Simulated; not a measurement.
# AlGaN2: the band gap up the ladder of functionals

One table from this session's results is given with a row withheld; the runs are named, their logs left out.

The runs shown are made with an electronic-structure code. PAW datasets, plane waves. The cell comes from a prototype generator: it can be a known phase or a hypothetical one. Spin polarisation is off.

## The cell

The cell was relaxed beforehand with r2SCAN.

Space group R3m (No. 160), trigonal; conventional cell a = 3.135 Å, c = 30.732 Å, 10.90 Å³ an atom. Near Al stand 4 N at 1.88–1.91 Å; near Al stand 4 N at 1.89–1.91 Å; near Ga stand 4 N at 1.93–1.96 Å; near Ga stand 4 N at 1.93–1.94 Å; near N stand 4 Al at 1.89–1.91 Å.

Coordinates:

```
Al Ga N
1.0
     1.56764    0.90508   10.24402
    -1.56764    0.90508   10.24402
     0.00000   -1.81016   10.24402
Al Ga N
2 2 4
Direct
  0.99913 0.99913 0.99913
  0.25085 0.25085 0.25085
  0.50090 0.50090 0.50090
  0.74915 0.74915 0.74915
  0.31251 0.31251 0.31251
  0.56463 0.56463 0.56463
  0.81241 0.81241 0.81241
  0.06041 0.06041 0.06041
```

The first run:

Contents of input.yaml:

```yaml
crystal:
  lattice:
    - [1.5676403293, 0.9050775662, 10.2440188784]
    - [-1.5676403293, 0.9050775662, 10.2440188784]
    - [0.0, -1.8101551323, 10.2440188784]
  atoms:
    - { symbol: Al, position: [0.9991282451, -0.0008717549, -0.0008717549] }
    - { symbol: Al, position: [0.250854913, 0.250854913, 0.250854913] }
    - { symbol: Ga, position: [0.5009037555, 0.5009037555, 0.5009037555] }
    - { symbol: Ga, position: [0.7491502016, 0.7491502016, 0.7491502016] }
    - { symbol: "N", position: [0.3125143302, 0.3125143302, 0.3125143302] }
    - { symbol: "N", position: [0.564632738, 0.564632738, 0.564632738] }
    - { symbol: "N", position: [0.8124057378, 0.8124057378, 0.8124057378] }
    - { symbol: "N", position: [0.0604100786, 0.0604100786, 0.0604100786] }
kpoints:
  mp_grid: { grid: [10, 10, 10] }
  band_path:
    path:
      - [[0.0, 0.0, 0.0], [-0.5, -0.5, -0.5], [-0.5, -0.1718706943873, -0.8281293056127]]
      - [[-0.1718706943873, 0.1718706943873, -0.5], [8.975441177543e-18, -2.737405305081e-16, -0.5], [0.0, 0.0, 0.0], [5.319753971141e-17, 0.3359353471937, -0.3359353471937]]
      - [[-0.3359353471937, -2.583753515856e-16, -0.6640646528063], [-0.5, -1.405164385297e-16, -0.5], [0.0, 0.0, 0.0]]
    npoints: 10
hamiltonian:
  xc: pbe
scf:
  occupations: { method: fermi_dirac, width: 0.02 }
  n_extra_bands: 6
output:
  forces: true
  stress: true
  eigenvalues: true
  write_density: true
  write_potential: true
  elf: true
  volumetric_format: npy
```

On the command line:

```console
$ dft run input.yaml --threads 4 --pin off --max-ram 6451MiB --backend cpu --events-out ev --progress --plain --runs-dir out
```

Among the steps run: Band structure with PBE; r2SCAN; HSE06; PBE+SOC; Single point with PBE0.

One table of the session follows, with a row left open; its other results are not shown here.

| level | gap (eV) |
| --- | --- |
| PBE | 2.58 |
| r2SCAN | 3.07 |
| HSE06 | 3.87 |
| PBE+SOC | 2.58 |
| PBE0 | ? |

**Question.** Estimate the row for PBE0.

The run gave: gap (eV): 4.58. In the column «gap (eV)» it is the highest.

Meshes: PBE 10×10×10, r2SCAN 10×10×10, HSE06 6×6×6, PBE+SOC 10×10×10, PBE0 6×6×6

In words: PBE+SOC gives the least gap, 2.58 eV, and PBE0 the largest, 4.58 eV. Against HSE06, PBE is short by 1.29 eV, at 67 % of it, and r2SCAN 79 %. PBE0 lies 0.71 eV above HSE06, which differs from it by screening the long-range exchange.

Limits of these values: Warnings in the runs' records: stress scf threshold loose, stress exchange threshold loose.

Time and hardware: 5 timed runs behind this (inputs of 8 atoms) took 7.3 s to 2.8 min of wall time each (median 32 s), on 4 threads of AMD EPYC 9R14 (Zen 4). Among them: PBE band structure, 7.3 s; r2SCAN single point, 9.7 s; HSE06 single point, 2.7 min; PBE0 single point, 2.8 min. The times give a sense of scale, and aren't a controlled comparison. The hosts were shared with other jobs. The program was a development build.
